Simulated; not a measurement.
## Stability of a relaxed cell of H2Cl

Atoms and cell were relaxed at zero pressure (-48.2 % in volume from the start). The relaxed cell:

```
H Cl
1.0
     0.00000    2.37358    2.37358
     2.37358    0.00000    2.37358
     2.37358    2.37358    0.00000
H Cl
2 1
Direct
  0.25000 0.25000 0.25000
  0.75000 0.75000 0.75000
  0.00000 0.00000 0.00000
```

Space group Fm-3m (No. 225); conventional cell a = 4.747 Å, b = 4.747 Å, c = 4.747 Å, α = 90.00°, β = 90.00°, γ = 90.00°.

Method: PBE, PAW datasets, plane waves to 420 eV, 10×10×10 Γ-centred mesh, fermi-dirac occupations of width 0.100 eV. Spin: none; no U, no spin-orbit coupling.

Problem. What is its formation energy?

Solution. 0.941 eV an atom at 0 K against the elements' lowest computed crystals and the free molecules of gases, with no empirical correction.

Problem. Does it lie on the convex hull?

Solution. Among the phases that we computed and relaxed alike, the lowest mixture with other formulas is 33 % H2 + 67 % HCl (shares of atoms). The cell lies 1299 meV an atom above it, so it would gain by splitting into them.

The start was: a known structure type with other elements put in, at an estimated volume. An invented cell need not be a known compound.

Caveats: an odd electron count without spin, so a state with a moment may lie lower; differences under 20 meV an atom lie within the error of meshes and cutoff; the relaxation keeps the start's symmetry, so a distorted cell may lie lower; a metal without spin among anions, where moments or a distortion may lower the energy; zero-point energy is left out, some tens of meV an atom in hydrides, and rivals outside our set may lie lower; no dispersion correction, which matters between weakly bound layers.

The run behind this (3 atoms in its input) needed 12 s of wall time on 2 threads of Arm Neoverse V1, with a peak memory of 0.32 GiB. Command: `dft run input.yaml --threads 2 --pin off --max-ram 2560MiB --backend cpu --events-out ev --progress --plain --runs-dir out`. The host was shared, so the time is rough. The program was a development build.
